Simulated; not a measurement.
## BeH₂: stable or not

It was reached by relaxing an invented guess, and it needn't be the stable form of this composition.

Theory: DFT PBE, scalar-relativistic, plane waves, PAW. Settings of the last relaxation (18-atom cell): 420 eV, 6×6×6 k points, Gaussian smearing of 0.02 eV, no spin polarisation.

```cif
data_structure
_symmetry_space_group_name_H-M 'P6_5'
_symmetry_Int_Tables_number 170
_cell_length_a 6.7495
_cell_length_b 6.7495
_cell_length_c 4.1558
_cell_angle_alpha 90.000
_cell_angle_beta 90.000
_cell_angle_gamma 120.000
_cell_volume 163.96
loop_
_atom_site_label
_atom_site_type_symbol
_atom_site_symmetry_multiplicity
_atom_site_Wyckoff_symbol
_atom_site_fract_x
_atom_site_fract_y
_atom_site_fract_z
_atom_site_occupancy
Be1 Be 6 a 0.61147 0.00604 0.99372 1
H1 H 6 a 0.48229 0.07837 0.80435 1
H2 H 6 a 0.83920 0.19358 0.00154 1
```

The zero of energy is the elements' standard structures at the same level (H₂ as a molecule); no fitted shifts are applied.

Question: These tests were run: energy against the elements; phonons on a 1×1×2 q mesh. What do they show?

Answer:

```
                       test                            result
energy against the elements                    −0.028 eV/atom
  phonons on a 1×1×2 q mesh  imaginary modes down to 60i cm⁻¹
```

It fails one test: phonons on a 1×1×2 q mesh. So it isn't even a local minimum. Undecided within the accuracy: energy against the elements.

With hydrogen, zero-point motion can shift formation energies by some tens of meV/atom. The run for the phonons used a 6×6×6 k mesh. Another cell of BeH2 relaxed alike, in Cc, lies 36 meV/atom lower, so this cell isn't the stable form at this level.

Wall times, where recorded: PBE single point (18 atoms), 4.3 s; PBE cell relaxation (3 runs, 18 atoms), 43 to 65 s each; PBE phonon run, 13 min. They ran on one thread of Arm Neoverse V1 or Arm Neoverse V2. Launch command: `dft run input.yaml --threads 1 --pin off --max-ram 2560MiB --backend cpu --events-out ev --progress --plain --runs-dir out`. Each time covers all that its run computed. The hosts were shared with other jobs. The program was a development build.
